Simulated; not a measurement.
**Levels of theory for Al3InAs4 (ordering on zincblende)**

All numbers come from a plane-wave code. The calculation is non-magnetic, and the structure need not be a phase that has been made.

The cell is Al3InAs4, ordered on the zincblende lattice (P-43m) with 8 atoms a cell; cell and atoms were relaxed with r2SCAN. Space group P-43m (No. 215), cubic; a = 5.780 Å in the conventional setting, 24.14 Å³ an atom. Al is surrounded by 4 As at 2.47 Å; As is surrounded by 3 Al at 2.47 Å and 1 In at 2.61 Å; In is surrounded by 4 As at 2.61 Å.

```
CELL_PARAMETERS angstrom
5.77998 0.00000 0.00000
0.00000 5.77998 0.00000
0.00000 0.00000 5.77998
ATOMIC_POSITIONS crystal
Al 0.50000 0.00000 0.00000
As 0.76051 0.23949 0.23949
Al 0.00000 0.50000 0.00000
As 0.23949 0.76051 0.23949
Al 0.00000 0.00000 0.50000
As 0.23949 0.23949 0.76051
In 0.50000 0.50000 0.50000
As 0.76051 0.76051 0.76051
```

Relaxed lattice by functional, symmetry kept:

| functional | k mesh | a (Å) | volume (Å³/atom) |
| --- | --- | --- | --- |
| PBE | 4×4×4 | 5.835 | 24.83 |
| r2SCAN | 4×4×4 | 5.780 | 24.14 |

Band edges at fixed r2SCAN geometry:
```csv
level,k mesh,gap (eV),kind,edges,least direct gap (eV),rough cost
PBE,4×4×4,1.36,direct,Γ,1.36,30 core-seconds
PBE+SOC,4×4×4,1.26,direct,Γ,1.26,80 core-seconds
r2SCAN,4×4×4,1.88,direct,Γ,1.88,23 core-seconds
HSE06,4×4×4,2.18,direct,Γ,2.18,10 core-minutes
PBE0,4×4×4,2.78,direct,Γ,2.78,9 core-minutes
```
PBE: smearing of 0.02 eV; the others have fixed occupations.
Wave cutoffs: 420 eV, 500 eV (r2SCAN).
Costs come from shared machines and give only the order; PBE's includes the band path. The runs had 4 threads of Intel(R) Xeon(R) Platinum 8259CL CPU @ 2.50GHz (Skylake/Cascade Lake), on a shared host.

With HSE06 the gap is 2.18 eV and direct, at Γ. Spin-orbit coupling changes the PBE gap by -0.101 eV, to 1.26 eV; at Γ the threefold valence level splits into a fourfold and a twofold level 0.32 eV apart, the fourfold one on top.

r2SCAN covers 64 % of the step from PBE to HSE06. Spin-orbit coupling moves the least or the direct gap by up to 0.10 eV, so it has to be included where a tenth of an eV counts. All these functionals give a gap of the same kind, direct.

r2SCAN (ground state on 4×4×4): ε∞: 9.00 in all directions. Born charges, averaged over directions: Al +2.21, As -2.26, In +2.40 e.

Only the levels marked +SOC include spin-orbit coupling.

The meshes of the hybrids are coarse, so their gaps aren't converged to the digits shown.
